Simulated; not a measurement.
## What a trial cell of Nb₂PdS₅ relaxes into

These are results of an electronic-structure code, DFT PBE, scalar-relativistic, plane waves, PAW, not measurements. Cutoff 420 eV, Gaussian smearing, Γ-centred meshes. Cell and atoms relax first on a coarse mesh, the cell is then made exact in the group found at 0.06 to 0.08 Å, and last on a converged mesh; the steps can't lower the symmetry of their start. No spin polarisation.

This trial cell of Nb₂PdS₅ was written down by chemical analogy (Cmcm, No. 63). Its size is a guess.

```
CELL_PARAMETERS angstrom
1.72500 -6.05000 0.00000
1.72500 6.05000 0.00000
0.00000 0.00000 15.10000
ATOMIC_POSITIONS crystal
Nb 0.77870 0.22130 0.61040
Nb 0.77870 0.22130 0.88960
Nb 0.22130 0.77870 0.38960
Nb 0.22130 0.77870 0.11040
Pd 0.29890 0.70110 0.75000
Pd 0.70110 0.29890 0.25000
S 0.41960 0.58040 0.86200
S 0.41960 0.58040 0.63800
S 0.67290 0.32710 0.75000
S 0.14560 0.85440 0.54910
S 0.14560 0.85440 0.95090
S 0.58040 0.41960 0.13800
S 0.58040 0.41960 0.36200
S 0.32710 0.67290 0.25000
S 0.85440 0.14560 0.45090
S 0.85440 0.14560 0.04910
```

Energies over the elements count from the elements' standard structures at the same level, with no fitted energy shifts.

Problem. What does it relax into?

Solution. The symmetry stays Cmcm (No. 63). The volume per atom grows by 17.6 %, from 19.7 to 23.2 Å³. The shortest distance goes from 2.23 Å (Pd–S) to 2.39 Å (Pd–S). Conventional cell: a = 3.477 Å, b = 13.758 Å, c = 15.490 Å. Nb is surrounded by 6 S at 2.47–2.58 Å and 2 Pd at 2.86 Å; Pd is surrounded by 4 S at 2.39–2.40 Å and 4 Nb at 2.86 Å; around S on a site of symmetry m lie 1 Pd at 2.39 Å and 2 Nb at 2.47 Å; around S on a site of symmetry m2m lie 2 Pd at 2.40 Å and 2 Nb at 2.50 Å; S on a second site of symmetry m is surrounded by 3 Nb at 2.51–2.58 Å.

```xyz
16
Lattice="1.7387 -6.8790 0.0000 1.7387 6.8790 0.0000 0.0000 0.0000 15.4902" Properties=species:S:1:pos:R:3 pbc="T T T"
Nb    1.7387   -3.9227    9.4036
Nb    1.7387   -3.9227   13.8317
Nb    1.7387    3.9227    6.0866
Nb    1.7387    3.9227    1.6585
Pd    1.7387    2.4556   11.6176
Pd    1.7387   -2.4556    3.8725
S     1.7387    1.2131   13.6589
S     1.7387    1.2131    9.5763
S     1.7387   -2.7622   11.6176
S     1.7387    4.5708    8.5871
S     1.7387    4.5708   14.6482
S     1.7387   -1.2131    1.8312
S     1.7387   -1.2131    5.9138
S     1.7387    2.7622    3.8725
S     1.7387   -4.5708    6.9031
S     1.7387   -4.5708    0.8420
```

Problem. How does it come out in energy, and is it a metal?

Solution.

- Energy over the elements: −0.83 eV/atom
- Gap on the 10×10×2 mesh of the 16-atom cell: 0 eV (the bands overlap slightly)

The last run used Gaussian smearing of 0.10 eV. Weakly bound directions are ill-defined at this level, which has no dispersion term. The zero gap may come from the functional, which often closes small gaps, or the cell may be a true semimetal. The reference form of S is held partly by dispersion forces, which this level lacks. Symmetry constrained the relaxation, so the result can be a saddle point. Another cell of the same search, in C2/m, lies 74 meV/atom lower, so this cell isn't the stable form at this level.

Wall times with 16 atoms in the input, where recorded: PBE single point (2 runs), 2 min each on one thread; PBE cell relaxation (3 runs), 69 s to 17 min each on 1 to 4 threads. They ran on Arm Neoverse V2. Launch command of the longest: `dft run input.yaml --threads 1 --pin off --max-ram 2560MiB --backend cpu --events-out ev --progress --plain --runs-dir out`. This isn't a like-for-like benchmark. The hosts were shared, so the times are rough. The program was a development build.
